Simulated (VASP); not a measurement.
# ZrO2 (Fm-3m) in VASP: further runs, part 2 of 2

VASP 6.6.1.

## (3) Electrostatic potential, r2SCAN

Input file INCAR:

```
PREC = Accurate ; ENCUT = 520
EDIFF = 1E-6 ; ISMEAR = 0
SIGMA = 0.02 ; LREAL = F
LASPH = T ; NELM = 80
ALGO = Normal ; ISIF = 2
LWAVE = F ; LCHARG = T
METAGGA = R2SCAN ; LMIXTAU = T
LVHAR = T
```

Input file KPOINTS:

```
regular mesh
0
Gamma
  10 10 10
```

Input file POSCAR:

```
ZrO2                                    
1.0
   -0.0000000000      2.5580700309      2.5580700309
    2.5580700309     -0.0000000000      2.5580700309
    2.5580700309      2.5580700309     -0.0000000000
  Zr              O             
     1     2
Direct
     0.0000000000000000    0.0000000000000000    0.0000000000000000
     0.2500000000000000    0.2500000000000000    0.2500000000000000
     0.7500000000000000    0.7500000000000000    0.7500000000000000
```

Potentials or basis: VASP PAW PBE potentials, release 64 (Zr_sv, O).

Run with:

```bash
> cat potpaw_PBE.64/Zr_sv/POTCAR potpaw_PBE.64/O/POTCAR > POTCAR
> mpirun -np 1 vasp_std > vasp.out
```

OUTCAR:

```text
PREC = Accurate
   ENCUT = 520
   EDIFF = 1E-6
   ISMEAR = 0
   LREAL = F
   LASPH = T
   NELM = 80
   ISIF = 2
   METAGGA = R2SCAN

 ion  position               nearest neighbor table
   1  0.000  0.000  0.000-   2 2.22   3 2.22   3 2.22   3 2.22   3 2.22   2 2.22   2 2.22   2 2.22

   2  0.250  0.250  0.250-   1 2.22   1 2.22   1 2.22   1 2.22
   3  0.750  0.750  0.750-   1 2.22   1 2.22   1 2.22   1 2.22

  LATTYP: Found a face centered cubic cell.
 ALAT       =     5.1161400618

  Lattice vectors:

 A1 = (   0.0000000000,   2.5580700309,   2.5580700309)
 A2 = (   2.5580700309,   0.0000000000,   2.5580700309)
 A3 = (   2.5580700309,   2.5580700309,   0.0000000000)

Analysis of symmetry for initial positions (statically):
=====================================================================
 Subroutine PRICEL returns:
 Original cell was already a primitive cell.

 Routine SETGRP: Setting up the symmetry group for a
 face centered cubic supercell.

 Subroutine GETGRP returns: Found 48 space group operations
 (whereof 48 operations were pure point group operations)
 out of a pool of 48 trial point group operations.

The static configuration has the point symmetry O_h .

Analysis of symmetry for dynamics (positions and initial velocities):
=====================================================================
 Subroutine PRICEL returns:
 Original cell was already a primitive cell.

 Routine SETGRP: Setting up the symmetry group for a
 face centered cubic supercell.

 Subroutine GETGRP returns: Found 48 space group operations
 (whereof 48 operations were pure point group operations)
 out of a pool of 48 trial point group operations.

The dynamic configuration has the point symmetry O_h .

 Subroutine INISYM returns: Found 48 space group operations
 (whereof 48 operations are pure point group operations),
 and found     1 'primitive' translations

----------------------------------------------------------------------------------------

                                     Primitive cell

  volume of cell :      33.4786

  direct lattice vectors                    reciprocal lattice vectors
     0.000000000  2.558070031  2.558070031    -0.195459856  0.195459856  0.195459856
     2.558070031  0.000000000  2.558070031     0.195459856 -0.195459856  0.195459856
     2.558070031  2.558070031  0.000000000     0.195459856  0.195459856 -0.195459856

  length of vectors
     3.617657331  3.617657331  3.617657331     0.338546402  0.338546402  0.338546402

  position of ions in fractional coordinates (direct lattice)
     0.000000000  0.000000000  0.000000000
     0.250000000  0.250000000  0.250000000
     0.750000000  0.750000000  0.750000000

  ion indices of the primitive-cell ions
   primitive index   ion index
                 1           1
                 2           2
                 3           3

----------------------------------------------------------------------------------------

 KPOINTS: regular mesh

Automatic generation of k-mesh.
 Grid dimensions read from file:
 generate k-points for:   10   10   10

 Generating k-lattice:

  Cartesian coordinates                     Fractional coordinates (reciprocal lattice)
    -0.019545986  0.019545986  0.019545986     0.100000000  0.000000000  0.000000000
     0.019545986 -0.019545986  0.019545986     0.000000000  0.100000000  0.000000000
     0.019545986  0.019545986 -0.019545986     0.000000000  0.000000000  0.100000000

  Length of vectors
     0.033854640  0.033854640  0.033854640

  Shift w.r.t. Gamma in fractional coordinates (k-lattice)
     0.000000000  0.000000000  0.000000000

 Subroutine IBZKPT returns following result:
 ===========================================

 Found     47 irreducible k-points:

 Following reciprocal coordinates:
            Coordinates               Weight
  0.000000  0.000000  0.000000      1.000000
  0.100000  0.000000  0.000000      8.000000
  0.200000  0.000000  0.000000      8.000000
  0.300000  0.000000  0.000000      8.000000
  0.400000  0.000000  0.000000      8.000000
  0.500000  0.000000  0.000000      4.000000
[... 16 lines left out ...]
  0.300000  0.300000  0.000000      6.000000
  0.400000  0.300000  0.000000     24.000000
 [... further k-points ...]
   k-points           NKPTS =     47   k-points in BZ     NKDIM =     47   number of bands    NBANDS=     16
   number of dos      NEDOS =    301   number of ions     NIONS =      3
   total plane-waves  NPLWV =  21952
   dimension x,y,z NGX =    28 NGY =   28 NGZ =   28
   dimension x,y,z NGXF=    56 NGYF=   56 NGZF=   56
   ions per type =               1   2
   NGX,Y,Z   is equivalent  to a cutoff of  12.87, 12.87, 12.87 a.u.
   NGXF,Y,Z  is equivalent  to a cutoff of  25.73, 25.73, 25.73 a.u.
 SYSTEM =  unknown system
   PREC   = accura    normal or accurate (medium, high low for compatibility)
   ISTART =      0    job   : 0-new  1-cont  2-samecut
   ICHARG =      2    charge: 1-file 2-atom 10-const
   ISPIN  =      1    spin polarized calculation?
   LNONCOLLINEAR =      F non collinear calculations
   LSORBIT =      F    spin-orbit coupling
   LASPH  =      T    aspherical Exc in radial PAW
   ENCUT  =  520.0 eV  38.22 Ry    6.18 a.u.   6.73  6.73  6.73*2*pi/ulx,y,z
   NELM   =     80;   NELMIN=  2; NELMDL= -5     # of ELM steps
   EDIFF  = 0.1E-05   stopping-criterion for ELM
   LREAL  =      F    real-space projection
   EDIFFG = 0.1E-04   stopping-criterion for IOM
   NSW    =      0    number of steps for IOM
   IBRION =     -1    ionic relax: 0-MD 1-quasi-New 2-CG
   NFREE  =      0    steps in history (QN), initial steepest desc. (CG)
   ISIF   =      2    stress and relaxation
   ISYM   =      2    0-nonsym 1-usesym 2-fastsym
   POTIM  = 0.5000    time-step for ionic-motion
   TEBEG  =    0.0;   TEEND  =   0.0 temperature during run
   PSTRESS=    0.0 pullay stress
   NELECT =      24.0000    total number of electrons
   NUPDOWN=      -1.0000    fix difference up-down
   EMIN   =  10.00;   EMAX   =-10.00  energy-range for DOS
   EFERMI =   0.00;   METHOD = LEGACY
   ISMEAR =     0;   SIGMA  =   0.02  broadening in eV -4-tet -1-fermi 0-gaus
   EFERMI_NEDOS =   21; number of points for ismear=-14 and -15
   IALGO  =     38    algorithm
   IMIX   =      4    mixing-type and parameters
     AMIX     =   0.40;   BMIX     =  1.00
     AMIX_MAG =   1.60;   BMIX_MAG =  1.00
  volume/ion in A,a.u.               =      11.16        75.31
  Fermi-wavevector in a.u.,A,eV,Ry     =   1.465175  2.768779 29.208138  2.146738
  Thomas-Fermi vector in A             =   2.581063
   LORBIT       =      0    0 simple, 1 ext, 2 COOP (PROOUT), +10 PAW based schemes
   METAGGA = R2SCAN    functional components
   LHFCALC =     F    Hartree Fock is set to
   AEXX    =    0.0000 exact exchange contribution
   IVDW    =     0    specifies the selected vdW correction
   LEPSILON=     F    determine dielectric tensor
   LRPA    =     F    only Hartree local field effects (RPA)
 non-spin polarized calculation
 Gauss-broadening in eV      SIGMA  =   0.02
  energy-cutoff  :      520.00
  volume of cell :       33.48
 maximum number of plane-waves:       934
   NGX = 13   NGY = 13   NGZ = 13

 number of electron      23.9999992 magnetization

 Free energy of the ion-electron system (eV)
  ---------------------------------------------------
  ext. energy  EPLUGINS =         0.00000000
  ---------------------------------------------------
  free energy    TOTEN  =       -45.85149521 eV

  energy without entropy =      -45.85149521  energy(sigma->0) =      -45.85149521

 E-fermi :   6.9079     XC(G=0): -12.4436

 val. band max:        6.7436371679   @ k =   0.5000   0.5000   0.0000
 cond. band min:      10.5666125893   @ k =   0.0000   0.0000   0.0000
 fundamental gap:      3.8229754214
 Fermi energy:         6.9079360097

 k-point     1 :       0.0000    0.0000    0.0000
  band No.  band energies     occupation
      1     -42.9231      2.00000
      2     -20.0151      2.00000
      3     -20.0151      2.00000
      4     -20.0151      2.00000
      5     -12.3779      2.00000
      6      -9.9010      2.00000
[... 433 lines left out ...]
      3     -20.1703      2.00000
      4     -20.1418      2.00000
      5     -10.8620      2.00000
      6     -10.7497      2.00000
[... 8 lines left out ...]
     15      14.0151      0.00000
     16      14.4957      0.00000

 [... further k-points ...]

------------------------ aborting loop because EDIFF is reached ----------------------------------------

  FORCE on cell =-STRESS in cart. coord.  units (eV):
  Direction    XX          YY          ZZ          XY          YZ          ZX
  --------------------------------------------------------------------------------------
  -------------------------------------------------------------------------------------
  Total       -0.7475192     -0.7475192     -0.7475192      0.0000000      0.0000000     -0.0000000
  in kB      -35.7738462    -35.7738462    -35.7738462      0.0000000      0.0000000     -0.0000000
  external PRESSURE =     -35.7738462 kB  Pullay stress =       0.0000000 kB

 VOLUME and BASIS-vectors are now :
 -----------------------------------------------------------------------------
  energy-cutoff  :      520.00
  volume of cell :       33.48
      direct lattice vectors                 reciprocal lattice vectors
     0.000000000  2.558070031  2.558070031    -0.195459856  0.195459856  0.195459856
     2.558070031  0.000000000  2.558070031     0.195459856 -0.195459856  0.195459856
     2.558070031  2.558070031  0.000000000     0.195459856  0.195459856 -0.195459856

 POSITION                                       TOTAL-FORCE (eV/Angst)
 -----------------------------------------------------------------------------------
      0.00000      0.00000      0.00000        -0.000000     -0.000000     -0.000000
      1.27904      1.27904      1.27904         0.000000      0.000000      0.000000
      3.83711      3.83711      3.83711        -0.000000     -0.000000     -0.000000
 -----------------------------------------------------------------------------------
    total drift:                                0.000000      0.000000      0.000000

  FREE ENERGIE OF THE ION-ELECTRON SYSTEM (eV)
  ---------------------------------------------------
  free  energy   TOTEN  =       -45.8514952055 eV

  energy  without entropy=      -45.8514952055  energy(sigma->0) =      -45.85149521
```

stdout:

```text
POSCAR found type information on POSCAR ZrO
 POSCAR found :  2 types and       3 ions
 scaLAPACK will be used
 -----------------------------------------------------------------------------
|                                                                             |
|                                                                             |
|     You enforced a specific xc type in the INCAR file but a different       |
|     I HOPE YOU KNOW WHAT YOU ARE DOING!                                     |
|                                                                             |
 -----------------------------------------------------------------------------

 LDA part: xc-table for (None), standard interpolation
 POSCAR, INCAR and KPOINTS ok, starting setup
 FFT: planning ... GRIDC
 FFT: planning ... GRID_SOFT
 FFT: planning ... GRID
 WAVECAR not read
 entering main loop
```

Wall time 98 s (1 thread of Intel Xeon Platinum 8488C (Sapphire Rapids), shared host); peak memory 0.17 GiB.

What came out:

```
Free energy            : -45.8515 eV
Pressure               : -3.6 GPa
Band gap on the k mesh : 3.82 eV, indirect (least direct gap 4.21 eV)
```

Levels at points of the mesh, in eV from the valence-band top:
```
           k point  band 10  band 11  band 12  band 13  band 14  band 15
(0.00, 0.00, 0.00)    -0.54    -0.54    -0.54     3.82     3.82     7.06
(0.50, 0.00, 0.00)    -2.48    -1.66    -1.66     4.42     4.42     6.47
(0.50, 0.50, 0.00)    -1.50    -1.50     0.00     4.21     5.16     6.24
```

Caveat: the PAW data sets were made with another functional, which shifts forces and pressure a little. r2SCAN opens gaps a little over a GGA but as a rule still falls short of measured ones.

## (4) Electrostatic potential, PBE0

POSCAR is that of step 3.

Input file INCAR.step1:

```
PREC = Accurate ; ENCUT = 520
EDIFF = 1E-5 ; ISMEAR = 0
SIGMA = 0.02 ; LREAL = F
LASPH = T ; NELM = 80
ALGO = Normal ; ISIF = 2
LWAVE = T ; GGA = PE
```

Input file INCAR.step2:

```
PREC = Accurate ; ENCUT = 520
EDIFF = 1E-6 ; ISMEAR = 0
SIGMA = 0.02 ; LREAL = F
LASPH = T ; NELM = 80
ALGO = Normal ; ISIF = 2
LWAVE = F ; LCHARG = T
GGA = PE ; LHFCALC = T
AEXX = 0.25 ; PRECFOCK = Fast
LVHAR = T ; ISTART = 1
```

Input file KPOINTS:

```
regular mesh
0
Gamma
  6 6 6
```

Run with:

```bash
> cat potpaw_PBE.64/Zr_sv/POTCAR potpaw_PBE.64/O/POTCAR > POTCAR
> cp INCAR.step1 INCAR
> mpirun -np 1 vasp_std > vasp.out
> cp INCAR.step2 INCAR
> mpirun -np 1 vasp_std > vasp.out
```

Run time: 13 min. Hardware: 1 thread of Intel Xeon Platinum 8488C (Sapphire Rapids), shared host; peak memory 0.17 GiB.

The run converged. Its results:

* Free energy: -36.7015 eV
* Pressure: -6.3 GPa
* Band gap on the k mesh: 5.68 eV, indirect (least direct gap 6.06 eV)

Levels at points of the mesh, in eV from the valence-band top:
```
           k point  band 9  band 10  band 11  band 12  band 13  band 14  band 15  band 16
(0.00, 0.00, 0.00)   -5.60    -0.59    -0.59    -0.59     5.68     5.68     8.71    11.90
(0.50, 0.00, 0.00)   -2.74    -2.73    -1.81    -1.81     6.35     6.35     8.40    10.95
(0.50, 0.50, 0.00)   -3.45    -1.60    -1.60     0.00     6.06     7.20     8.11     9.64
```

Caveat: the PAW data sets were made with another functional, which shifts forces and pressure a little. A k mesh can miss the band edges.

## (5) The runs side by side

| level | k mesh | grid for exact exchange (PRECFOCK) | screening parameter | exchange at q = 0 | gap on the mesh (eV) | pressure (GPa) |
| --- | --- | --- | --- | --- | --- | --- |
| HSE06 | 8 × 8 × 8 | Fast | 0.2 1/A | - | 4.94 | -6.4 |
| r2SCAN | 10 × 10 × 10 | - | - | - | 3.82 | -3.6 |
| PBE0 | 6 × 6 × 6 | Fast | - | default | 5.68 | -6.3 |

Alike in all rows: task electrostatic potential; potentials or basis VASP PAW PBE potentials, release 64 (Zr_sv, O); no spin polarisation; cell as given; cutoff (eV) 520; smearing gaussian 0.02 eV.

On the cell as given the gap runs from 3.82 eV (r2SCAN) to 5.68 eV (PBE0); the meshes differ, which moves gaps too. The pressure there spans -6.4 GPa (HSE06) to -3.6 GPa (r2SCAN); a positive pressure means that this level wants a larger cell, a negative one a smaller.

Caveats: the PAW data sets were made with another functional, which shifts forces and pressure a little.

Total energies depend on the potentials used, so only differences within one code and one set of settings carry meaning.
